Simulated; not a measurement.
Computed with DFT PBE, scalar-relativistic, plane waves, PAW. Settings: cutoff 420 eV, Γ-centred meshes spaced at most about 0.3 Å⁻¹, and about 0.25 Å⁻¹ or finer for metals (2π included), Gaussian smearing. No spin polarisation.

Each guess is relaxed in cell and atoms at zero pressure, on a coarse mesh first where it starts far from rest and then on a converged one. The steps can't lower the symmetry of the start, but it can rise. Energies are static (0 K, no zero-point motion).

Two unrelaxed guesses for Be₇Hg:

A.

```
Be Hg
1.0
     0.00000    3.32015    3.32015
     3.32015    0.00000    3.32015
     3.32015    3.32015    0.00000
Be Hg
7 1
Direct
  0.50000 0.50000 0.50000
  0.50000 0.00000 0.00000
  0.50000 0.00000 0.50000
  0.00000 0.50000 0.50000
  0.00000 0.50000 0.00000
  0.50000 0.50000 0.00000
  0.00000 0.00000 0.50000
  0.00000 0.00000 0.00000
```

B.

```
Be Hg
1.0
     5.24965    0.00000    0.00000
     0.00000    5.24965    0.00000
     0.00000    0.00000    5.24965
Be Hg
7 1
Direct
  0.50000 0.00000 0.00000
  0.00000 0.50000 0.00000
  0.00000 0.00000 0.50000
  0.00000 0.50000 0.50000
  0.50000 0.00000 0.50000
  0.50000 0.50000 0.00000
  0.50000 0.50000 0.50000
  0.00000 0.00000 0.00000
```

Problem. Where do they end, and which end is lower?

Solution. A ends lower, by 0.68 eV/atom. A: Fm-3m at 9.1 Å³/atom → Fm-3m at 10.1 Å³/atom; B: Pm-3m at 18.1 Å³/atom → Pm-3m at 12.6 Å³/atom. Counting all near atoms (those within 1.25 times the shortest distance at each site), the end of A has Be 12, Hg 12 and the end of B has Be 6, Hg 6. End of A. Conventional cell: a = 6.853 Å. Around Be on a site of symmetry m-3m lie 12 Be at 2.42 Å; around Be on a site of symmetry mmm lie 10 Be at 2.42 Å and 2 Hg at 2.42 Å; around Hg lie 12 Be at 2.42 Å. End of B. Conventional cell: a = 4.659 Å. Be on a site of symmetry 4/mmm has 2 Hg at 2.33 Å and 4 Be at 2.33 Å; Be on a second site of symmetry 4/mmm has 6 Be at 2.33 Å; around Hg lie 6 Be at 2.33 Å; 1 more site not described.

Ends held by symmetry can be saddle points. Even the lowest of the cells shown lies +0.37 eV/atom against the elements. Spin–orbit coupling, which can matter for Hg, is left out. Some structure types and database cells were kept out of the candidates from the start, so a known form may be missing.
